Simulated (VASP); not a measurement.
Runs of VASP 6.6.1 on Si2Ni. The cell holds a slab with vacuum, 6 atoms: a = 3.867 Å, b = 3.867 Å, c = 30.625 Å, α = 90.00°, β = 90.00°, γ = 120.00°. The cell was built by a generator and needn't be a form met in nature.

| task | level | cell | k mesh | dipole correction | mesh quality | gap on the mesh (eV) | largest force (eV/Å) | work function (eV) |
| --- | --- | --- | --- | --- | --- | --- | --- | --- |
| relaxation of the atoms | PBE | atoms relaxed | 10 × 10 × 1 | yes | not flagged | none | 0.02 | - |
| work function | PBE | as given | 10 × 10 × 1 | no | not flagged | none | 0.02 | - |
| work function | PBE+D3(BJ) | as given | 10 × 10 × 1 | yes | not flagged | none | 0.13 | 4.54 |
| work function | PBE | as given | 3 × 3 × 1 | yes | coarse | none | (a) | 4.48 |
| work function | PBE | as given | 15 × 15 × 1 | yes | not flagged | none | (b) | 4.55 |
| work function | PBE | as given | 10 × 10 × 1 | yes | not flagged | none | 0.02 | 4.54 |

Alike in all rows: potentials or basis VASP PAW PBE potentials, release 64 (Si, Ni); no spin polarisation; cutoff (eV) 520; smearing methfessel-paxton 0.1 eV.

Question: Fill in the values left out.

Answer: (a) 0.24; (b) 0.01.

Caveats: some runs use coarse meshes.

A gap of «none» marks a metal or a gap under the smearing width.

Run times: 6 timed runs behind this took 48 s to 8.6 min of wall time each (median 2.2 min), on 2 MPI ranks of Intel Xeon 6975P-C (Granite Rapids). Of these: PBE relaxation, 8.6 min. Launch command: `mpirun -np 2 vasp_std > vasp.out`. The hosts were shared with other jobs.
